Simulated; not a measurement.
All numbers below come from DFT PBE, scalar-relativistic, plane waves, PAW. All cells share a 420 eV cutoff and Γ-centred k meshes spaced at most about 0.3 Å⁻¹ (about 0.25 or finer for metals, 2π included). No spin polarisation.

These are static total energies at zero pressure.

Two forms of Sn3O2 were relaxed alike.

A.

```yaml
crystal:
  lattice:
    - [3.74907, 0.00000, 0.00000]
    - [0.00000, 3.74907, 0.00000]
    - [0.00000, 0.00000, 7.93952]
  atoms:
    - { symbol: Sn, position: [0.50000, 0.00000, 0.84793] }
    - { symbol: Sn, position: [0.00000, 0.50000, 0.15207] }
    - { symbol: Sn, position: [0.00000, 0.00000, 0.50000] }
    - { symbol: O, position: [0.00000, 0.00000, 0.00000] }
    - { symbol: O, position: [0.50000, 0.50000, 0.00000] }
```

B.

```yaml
crystal:
  lattice:
    - [3.78627, 0.00000, 0.00000]
    - [0.00000, 3.78627, 0.00000]
    - [0.00000, 0.00000, 14.80721]
  atoms:
    - { symbol: Sn, position: [0.00000, 0.50000, 0.25362] }
    - { symbol: Sn, position: [0.50000, 0.00000, 0.09252] }
    - { symbol: Sn, position: [0.50000, 0.00000, 0.74638] }
    - { symbol: Sn, position: [0.00000, 0.50000, 0.90748] }
    - { symbol: Sn, position: [0.50000, 0.00000, 0.43455] }
    - { symbol: Sn, position: [0.00000, 0.50000, 0.56545] }
    - { symbol: O, position: [0.50000, 0.50000, 0.17198] }
    - { symbol: O, position: [0.00000, 0.00000, 0.17198] }
    - { symbol: O, position: [0.50000, 0.50000, 0.82802] }
    - { symbol: O, position: [0.00000, 0.00000, 0.82802] }
```

Question: Which would you expect to be lower, and how large is the difference?

Answer: B is lower, by 124 meV/atom. A has space group P-4m2 (No. 115), 22.3 Å³/atom and no gap on its mesh; B has space group P4/nmm (No. 129), 21.2 Å³/atom and no gap. Counting O atoms around Sn (those within 1.25 times the shortest such distance or 1.15 times the sum of covalent radii; a plus sign parts nearer from farther groups; the shortest distance is added where it is long for a bond; a slash parts the counts of unlike sites), A has Sn 4/2+8 from 4.0 Å and B has Sn 4/4 from 4.3 Å. Both come from invented guesses.

Weakly bound directions are ill-defined at this level, which has no dispersion term (P4/nmm), and this can change margins and order among such cells. Cells relaxed within their symmetry can be saddle points.
